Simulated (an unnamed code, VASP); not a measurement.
# TiTe2 in VASP and in the unnamed code

```
Ti Te
1.0
     3.65272    0.00000    0.00000
    -1.82636    3.16335    0.00000
     0.00000    0.00000   23.99473
Ti Te
1 2
Cartesian
  0.0000 0.0000 6.2919
  0.0000 2.1089 8.0838
  0.0000 2.1089 4.5000
```

Alike in both runs: task single point; functional PBE; dispersion D3(BJ); k mesh 9 × 9 × 1; occupations gaussian, width 0.05 eV; no spin polarisation.

```csv
,VASP,unnamed code
version,VASP 6.6.1,unnamed code
potentials or method,"VASP PAW PBE potentials, release 64 (Ti_sv, Te)","scalar-relativistic, plane waves, PAW"
plane-wave cutoff (eV),520,420
valence electrons in the cell,24,44
```

The unnamed code gave:

| Property | Result |
| --- | --- |
| gap on the k mesh at the Fermi level (eV) | none |
| rms of the force components (eV/Å) | 0.061 |
| work function, face that differs most (eV) | 5.14 |

Question: What did VASP give for the same quantities?

Answer: gap on the k mesh at the Fermi level (eV): none; rms of the force components (eV/Å): 0.068; work function, face that differs most (eV): 5.15.

Atom by atom the forces differ by 0.007 eV/Å (rms over components). A gap of «none» marks a metal or a gap that the smearing closes. The two sets of potentials don't hold the same shells in valence.

The runs have no spin-orbit coupling, so splittings on Te are missing.
